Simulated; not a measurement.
Theory: DFT PBE, scalar-relativistic, plane waves, PAW. Settings: cutoff 420 eV, Γ-centred meshes spaced at most about 0.3 Å⁻¹, and about 0.25 Å⁻¹ or finer for metals (2π included), Gaussian smearing. No spin polarisation.

All energies are static (0 K, no zero-point motion).

Compare these two cells of In2GeO3, each relaxed at this level.

A. Space group Cmcm (No. 63), orthorhombic, a = 14.398 Å, b = 5.154 Å, c = 5.455 Å. In is surrounded by 3 O at 2.45–2.47 Å; around Ge lie 1 O at 1.74 Å and 4 O at 1.94 Å; O on a site of symmetry m2m is surrounded by 1 Ge at 1.74 Å and 2 In at 2.47 Å; around O on a site of symmetry 2 lie 2 Ge at 1.94 Å, 2 In at 2.45 Å and 1 O at 2.45 Å.

B. Space group Cmc2_1 (No. 36), orthorhombic, a = 15.680 Å, b = 5.480 Å, c = 5.137 Å. In is surrounded by 2 O at 2.30–2.39 Å; around Ge lie 4 O at 1.75–1.84 Å; around O on a site of symmetry m lie 2 Ge at 1.83–1.84 Å; O on a site of symmetry 1 has 1 Ge at 1.75 Å and 2 In at 2.30–2.39 Å.

Question: Which is lower in energy, and by how much?

Answer: B is lower, by 58 meV/atom. A has space group Cmcm (No. 63), 16.9 Å³/atom and no gap on its mesh; B has space group Cmc2_1 (No. 36), 18.4 Å³/atom and a gap of 1.34 eV. Counting O atoms around Ge and In (those within 1.25 times the shortest such distance or 1.15 times the sum of covalent radii, 1.27 where that leaves under three; a plus sign parts nearer from farther groups), A has In 3, Ge 1+4 and B has In 2, Ge 4. Both come from invented guesses.

Weakly bound directions are ill-defined at this level, which has no dispersion term (Cmcm, Cmc2_1), and this can change margins and order among such cells. Kohn–Sham gaps at this level usually fall short of measured ones. Cells relaxed within their symmetry can be saddle points.
